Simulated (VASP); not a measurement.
Results of a VASP single-point calculation on CdTe (strained wurtzite)

POSCAR

```
Cd Te
 1.0000000000000000
     4.6804494724416434    0.0000000000000000    0.0000000000000000
    -2.3402247362208217    4.0533881442639368    0.0000000000000000
     0.0000000000000000    0.0000000000000000    7.5344183498000001
 Cd  Te
   2   2
Cartesian
  0.0000000000000001  2.7022587628426242 -0.0115830291184086
  2.3402247362208217  1.3511293814213121  3.7556261457815912
  0.0000000000000001  2.7022587628426242  2.8369899102934082
  2.3402247362208217  1.3511293814213121  6.6041990851934074
```

```json
{
 "gap between bands v and c": "0.67 eV",
 "least direct gap": "0.67 eV"
}
```

Band v is the last that the valence electrons fill when counted band by band, and c is the next. Levels in eV from the top of v:

| point | v−1 | v | c | c+1 |
| --- | --- | --- | --- | --- |
| Γ | -0.02 | 0.00 | 0.67 | 1.48 |
| M | -1.27 | -0.73 | 2.41 | 2.65 |
| K | -1.78 | -1.60 | 3.53 | 4.03 |
| A | -0.42 | -0.42 | 1.90 | 1.90 |
| L | -1.25 | -1.25 | 2.30 | 2.30 |
| H | -1.00 | -1.00 | 2.94 | 2.94 |

Q: Which of these levels of theory gave these results?
A. PBE with spin–orbit coupling
B. r²SCAN
C. PBEsol
D. HSE06
E. PBE
F. LDA
G. PBE0

A: E.

The INCAR was:

```
LREAL = .FALSE.
LCHARG = .FALSE.
SIGMA = 0.02
LASPH = .TRUE.
NBANDS = 26
EDIFF = 1E-7
PREC = Accurate
ISIF = 2
GGA = PE
NSW = 0
ISMEAR = -1
IBRION = -1
NELM = 120
LWAVE = .FALSE.
ENCUT = 520
```

Timing: the PBE single point behind this (4 atoms in its input) needed 64 s on one MPI rank of Intel Xeon Platinum 8488C. Launch command: `mpirun -np 1 vasp_std`. The host was shared with other jobs, which can slow a run.
